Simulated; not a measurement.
Is this LiF structure a true minimum?

The cell was reached from a generator's guess, though it ends in a space group that the Crystallography Open Database lists for this formula.

Computed with DFT PBE, scalar-relativistic, plane waves, PAW. Cutoff 420 eV; k points 10×10×10 on the computed 2-atom cell (Γ-centred); Gaussian smearing, width 0.02 eV; no spin polarisation.

The cell below (2 atoms, space group Fm-3m (No. 225)) is relaxed within its symmetry.

```cif
data_structure
_symmetry_space_group_name_H-M 'P 1'
_symmetry_Int_Tables_number 1
_cell_length_a 2.8759
_cell_length_b 2.8759
_cell_length_c 2.8759
_cell_angle_alpha 60.000
_cell_angle_beta 60.000
_cell_angle_gamma 60.000
_cell_volume 16.82
loop_
_atom_site_label
_atom_site_type_symbol
_atom_site_fract_x
_atom_site_fract_y
_atom_site_fract_z
_atom_site_occupancy
Li1 Li 0.00000 0.00000 0.00000 1
F1 F 0.50000 0.50000 0.50000 1
```

For the test a repeat of it with 8 atoms (edges 2.88, 4.98, 4.98 Å) was strained at random (σ = 1.5 % a component), the atoms were moved at random (σ = 0.10 Å), and all was relaxed again on a coarse 4×4×4 mesh (in the run’s order of axes) with 0.10 eV smearing, with no symmetry imposed.

Question: Does it come back?

Answer: It returns, within 1 meV/atom of the unmoved cell on that mesh and with the same symmetry when read at 0.1 Å. No instability shows in this cell; modes of other wave vectors, which need another repeat, aren't tested.

Wall time of the runs, where recorded: PBE single point (8 atoms), 1.6 s; PBE cell relaxation (2 runs, 2 to 8 atoms), 1.7 to 34 s each. They ran on one thread of Arm Neoverse V2. Launch command: `dft run input.yaml --threads 1 --pin off --max-ram 2560MiB --backend cpu --events-out ev --progress --plain --runs-dir out`. This isn't a like-for-like benchmark. The hosts were shared with other jobs. The program was a development build.
